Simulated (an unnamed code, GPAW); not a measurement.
## A script for LiTaO3 (GLLB-SC)

These are simulated results from GPAW 26.7.0, not measurements. The cell was built from a prototype and was relaxed with r2SCAN in plane waves (unnamed code). It may be hypothetical. All runs are without spin polarisation.

The symmetry is R3c (No. 161, trigonal); conventional cell a = 5.136 Å, c = 13.802 Å, 10.51 Å³ an atom. Li is surrounded by 6 O at 2.04–2.28 Å; Ta is surrounded by 6 O at 1.91–2.07 Å; O is surrounded by 2 Ta at 1.91–2.07 Å and 2 Li at 2.04–2.28 Å.

GLLB-SC is a model potential. Its fundamental gap is the Kohn-Sham gap plus a derivative discontinuity, which the script evaluates at the band edges among the listed k points. Its total energy isn't variational and serves nothing here.

The script, run.py:

```python
import json
from ase import Atoms
from gpaw import GPAW, PW, FermiDirac

atoms = Atoms(['Li', 'Li', 'Ta', 'Ta', 'O', 'O', 'O', 'O', 'O', 'O'],
              cell=[[2.567979, 1.482623, 4.600581], [-2.567979, 1.482623, 4.600581], [-0.0, -2.965246, 4.600581]],
              scaled_positions=[[0.779431, 0.779431, 0.779431], [0.279431, 0.279431, 0.279431], [0.496506, 0.496506, 0.496506], [0.996506, 0.996506, -0.003494], [0.612401, 0.221738, 0.861924], [0.861924, 0.612401, 0.221738], [0.112401, 0.361924, 0.721738], [0.221738, 0.861924, 0.612401], [0.721738, 0.112401, 0.361924], [0.361924, 0.721738, 0.112401]],
              pbc=True)
calc = GPAW(mode=PW(400), xc='GLLBSC', kpts={'size': (4, 4, 4), 'gamma': True},
            occupations=FermiDirac(0.02), maxiter=100, legacy_gpaw=True, txt='gpaw.txt')
atoms.calc = calc
res = {'energy': atoms.get_potential_energy(force_consistent=True)}
res['electrons'] = calc.get_number_of_electrons()
res['k'] = calc.get_ibz_k_points().tolist()
res['levels'] = [calc.get_eigenvalues(kpt=i).tolist() for i in range(len(res['k']))]
points = [[0.0, 0.0, 0.0], [-0.5, -0.5, -0.5], [-0.5, -0.235905, -0.764095], [-0.235905, 0.235905, -0.5], [0.0, 0.0, -0.5], [0.0, 0.367952, -0.367952], [-0.367952, 0.0, -0.632048], [-0.5, 0.0, -0.5], [0.145833, 0.145833, 0.177083]]
bands = calc.fixed_density(kpts=points, symmetry='off', nbands=round(res['electrons']) // 2 + 6, convergence={'bands': -2}, txt='bands.txt')
res['points'] = [bands.get_eigenvalues(kpt=i).tolist() for i in range(len(points))]
homo, lumo = bands.get_homo_lumo()
potential = calc.hamiltonian.xc.response.calculate_discontinuity_potential(homo, lumo)
res['discontinuity'] = bands.hamiltonian.xc.response.calculate_discontinuity(potential)
json.dump(res, open('results.json', 'w'))
print('free energy (eV):', round(res['energy'], 5))
```

Command: `python run.py`.

The log gpaw.txt, trimmed of paths, versions and times, then the last line on the terminal. An iter line gives the energy in eV and the logarithms of the changes of orbitals (plane waves alone) and density (c: converged):

```
___ ___ ___ _ _ _
 |   |   |_  | | | |

 | | | | | . | | | |

 |__ |  _|___|_____|  26.7.0
 |___|_|

Input parameters:
  kpts: {gamma: True,
         size: (4, 4, 4)}
  maxiter: 100
  mode: {ecut: 400.0,
         name: pw}
  occupations: {fixmagmom: False,
                name: fermi-dirac,
                width: 0.02}
  xc: GLLBSC

System changes: positions, numbers, cell, pbc, initial_charges, initial_magmoms

Initialize ...

species:
  Li:
    name:    Lithium
    Z:       3.0
    valence: 1
    core:    2
    charge:  0.0  # [|e|]
    compensation charges:
      type: gauss
      rc: 0.33  # [Å]
      lmax: 2
    cutoffs:
      filter: 1.91  # [Å]
      core: 2.55  # [Å]
    projectors
    | kind |    occ | energy [eV] | rcut [Å] |

    |------|--------|-------------|----------|

    |   2s |  1.000 |      -4.279 |    1.058 |

    |   2p |  0.000 |      -2.495 |    1.058 |

    |    s |        |      22.932 |    1.058 |

    Using partial waves for Li as LCAO basis

  Ta:
    name:    Tantalum
    Z:       73.0
    valence: 13
    core:    60
    charge:  0.0  # [|e|]
    compensation charges:
      type: gauss
      rc: 0.42  # [Å]
      lmax: 2
    cutoffs:
      filter: 2.36  # [Å]
      core: 3.32  # [Å]
    projectors
    | kind |    occ | energy [eV] | rcut [Å] |

    |------|--------|-------------|----------|

    |   5s |  2.000 |     -74.119 |    1.365 |

    |   6s |  2.000 |      -6.720 |    1.365 |

    |   5p |  6.000 |     -40.460 |    1.349 |

    |   6p |  0.000 |      -2.162 |    1.349 |

    |   5d |  3.000 |      -4.595 |    1.307 |

    |    d |        |      22.616 |    1.307 |

    Using partial waves for Ta as LCAO basis

  O:
    name:    Oxygen
    Z:       8.0
    valence: 6
    core:    2
    charge:  0.0  # [|e|]
    compensation charges:
      type: gauss
      rc: 0.21  # [Å]
      lmax: 2
    cutoffs:
      filter: 1.17  # [Å]
      core: 0.83  # [Å]
    projectors
    | kind |    occ | energy [eV] | rcut [Å] |

    |------|--------|-------------|----------|

    |   2s |  2.000 |     -28.986 |    0.688 |

    |   2p |  4.000 |     -13.358 |    0.598 |

    |    s |        |      -1.774 |    0.688 |

    |    p |        |      13.853 |    0.598 |

    |    d |        |       0.000 |    0.619 |

    Using partial waves for O as LCAO basis

Reference energy: -860699.163811  # eV

Spin-paired calculation

Convergence criteria:
 Maximum [total energy] change in last 3 cyles: 0.0005 eV / valence electron
 Maximum integral of absolute [dens]ity change: 0.0001 electrons / valence electron
 Maximum integral of absolute [eigenst]ate change: 4e-08 eV^2 / valence electron
 Maximum number of scf [iter]ations: 100
 (Square brackets indicate name in SCF output, whereas a 'c' in
 the SCF output indicates the quantity has converged.)

Symmetries present (total): 1

  ( 1  0  0)
  ( 0  1  0)
  ( 0  0  1)

64 k-points: 4 x 4 x 4 Monkhorst-Pack grid + [1/8,1/8,1/8]
36 k-points in the irreducible part of the Brillouin zone
       k-points in crystal coordinates                weights
   0:     0.00000000    0.00000000    0.00000000          1/64
   1:     0.00000000    0.00000000    0.25000000          2/64
   2:     0.00000000    0.00000000    0.50000000          1/64
   3:     0.00000000    0.25000000   -0.25000000          2/64
   4:     0.00000000    0.25000000    0.00000000          2/64
   5:     0.00000000    0.25000000    0.25000000          2/64
   6:     0.00000000    0.25000000    0.50000000          2/64
   7:     0.00000000    0.50000000    0.00000000          1/64
   8:     0.00000000    0.50000000    0.25000000          2/64
   9:     0.00000000    0.50000000    0.50000000          1/64
          ...
  35:     0.50000000    0.50000000    0.50000000          1/64

Wave functions: Plane wave expansion
  Cutoff energy: 400.000 eV
  Number of coefficients (min, max): 1894, 1935
  Pulay-stress correction: 0.000000 eV/Ang^3 (de/decut=0.000000)
  Using FFTW library
  ScaLapack parameters: grid=1x1, blocksize=None
  Wavefunction extrapolation:
    Improved wavefunction reuse through dual PAW basis

Occupation numbers: Fermi-Dirac:
  width: 0.0200  # eV

Eigensolver
   Davidson(niter=2)

Densities:
  Coarse grid: 27*27*27 grid
  Fine grid: 54*54*54 grid
  Total Charge: 0.000000

Density mixing:
  Method: separate
  Backend: msr1
  Linear mixing parameter: 0.05
  old densities: 10
  Width of damping distribution: 1.1
  Damping of long wavelength oscillations: 20

Hamiltonian:
  XC and Coulomb potentials evaluated on a 54*54*54 grid
  Using the GLLBSC Exchange-Correlation functional
  External potential:
    NoExternalPotential

XC parameters: GLLBSC functional being used consists of
  -----------------------------------------------------------------------
  | Weight | Module     | Description                                   |

  -----------------------------------------------------------------------
  |  1.000 | SCREENING  | GGA_X_PBE_SOL with 2 nearest neighbor stencil |

  |  1.000 | RESPONSE   | eps=0.0500 eV                                 |

  |  1.000 | XC         | GGA_C_PBE_SOL with 2 nearest neighbor stencil |

  -----------------------------------------------------------------------

Total number of cores used: 1

Number of atoms: 10
Number of atomic orbitals: 58
Number of bands in calculation: 43
Number of valence electrons: 64
Bands to converge: occupied

... initialized

Initializing position-dependent things.

Density initialized from atomic densities
Creating initial wave functions:
  43 bands from LCAO basis set
Positions:
   0 Li    -0.000000    0.000000   10.757506    ( 0.0000,  0.0000,  0.0000)
   1 Li     0.000000    0.000000    3.856635    ( 0.0000,  0.0000,  0.0000)
   2 Ta     0.000000    0.000000    6.852648    ( 0.0000,  0.0000,  0.0000)
   3 Ta     0.000000    2.965246    9.152939    ( 0.0000,  0.0000,  0.0000)
   4 O      1.003214   -1.319103    7.802875    ( 0.0000,  0.0000,  0.0000)
   5 O      0.640770    1.528360    7.802875    ( 0.0000,  0.0000,  0.0000)
   6 O     -0.640770   -1.436886    5.502585    ( 0.0000,  0.0000,  0.0000)
   7 O     -1.643984   -0.209257    7.802875    ( 0.0000,  0.0000,  0.0000)
   8 O      1.564765    0.163520    5.502585    ( 0.0000,  0.0000,  0.0000)
   9 O     -0.923995    1.273366    5.502585    ( 0.0000,  0.0000,  0.0000)

Unit cell:
           periodic     x           y           z      points  spacing
  1. axis:    yes    2.567979    1.482623    4.600581    27     0.1568
  2. axis:    yes   -2.567979    1.482623    4.600581    27     0.1568
  3. axis:    yes   -0.000000   -2.965246    4.600581    27     0.1568

  Lengths:   5.473393   5.473393   5.473393
  Angles:   55.961499  55.961499  55.961509

Effective grid spacing dv^(1/3) = 0.1748

iter:   1   -97.270560
iter:   2   -97.724758   -1.09  -0.82
iter:   3   -77.788387   +0.64  -0.83
iter:   4   -73.502086   -0.64  -0.78
iter:   5   -76.188577   -0.63  -1.30
iter:   6   -73.165034   -1.79  -1.28
iter:   7   -70.825657   -1.21  -1.58
iter:   8   -71.138645   -2.83  -2.08
iter:   9   -71.390279   -3.21  -2.23
iter:  10   -71.403780   -3.70  -2.79
iter:  11   -71.407198c  -4.29  -3.21
iter:  12   -71.413587c  -4.98  -3.98
iter:  13   -71.408192c  -6.20  -3.91
iter:  14   -71.402453c  -6.10  -4.03c
iter:  15   -71.402143c  -6.82  -4.77c
iter:  16   -71.403361c  -7.38  -4.69c
iter:  17   -71.403846c  -7.66c -4.98c

Converged after 17 iterations.

Energy contributions relative to reference atoms: (reference = -860699.163811)

Kinetic:        +31.303025
Potential:      -30.081548
External:        +0.000000
XC:             -72.507348
Entropy (-ST):   +0.000000
Local:           -0.117975
SIC:             +0.000000
--------------------------
Free energy:    -71.403846
Extrapolated:   -71.403846

GLLBSC response reference energy: 1.52289 eV (from HOMO)

Showing only first 2 kpts
 Kpt  Band  Eigenvalues  Occupancy
  0    30      1.52263    2.00000
  0    31      1.52264    2.00000
  0    32      6.66814    0.00000
  0    33      6.66876    0.00000

  1    30      1.39209    2.00000
  1    31      1.49505    2.00000
  1    32      6.86459    0.00000
  1    33      6.92685    0.00000

Fermi level: 4.68760

Gap: 5.146 eV
Transition (v -> c):
  (s=0, k=0, n=31, [0.00, 0.00, 0.00]) -> (s=0, k=0, n=32, [0.00, 0.00, 0.00])
No difference between direct/indirect transitions

free energy (eV): -71.40385
```

The gap in the log is over the mesh alone; results.json adds the listed points. GLLB-SC gives a gap of 6.49 eV (5.117 eV Kohn-Sham over the listed points plus 1.373 eV discontinuity). On the same cell, plane-wave PBE (unnamed code, 6×6×6 k points and the special points) gives a gap of 3.92 eV and r2SCAN a gap of 4.36 eV; on shared hosts these took about 18 and 36 core-seconds on the 10-atom cell. Spin-orbit coupling, left out in all these runs, can cut or reorder the gap by tenths of an eV, up to about 1 eV with Pb or Bi.

Spin-orbit coupling is left out, which matters wherever the heavy atoms make up the band edges.
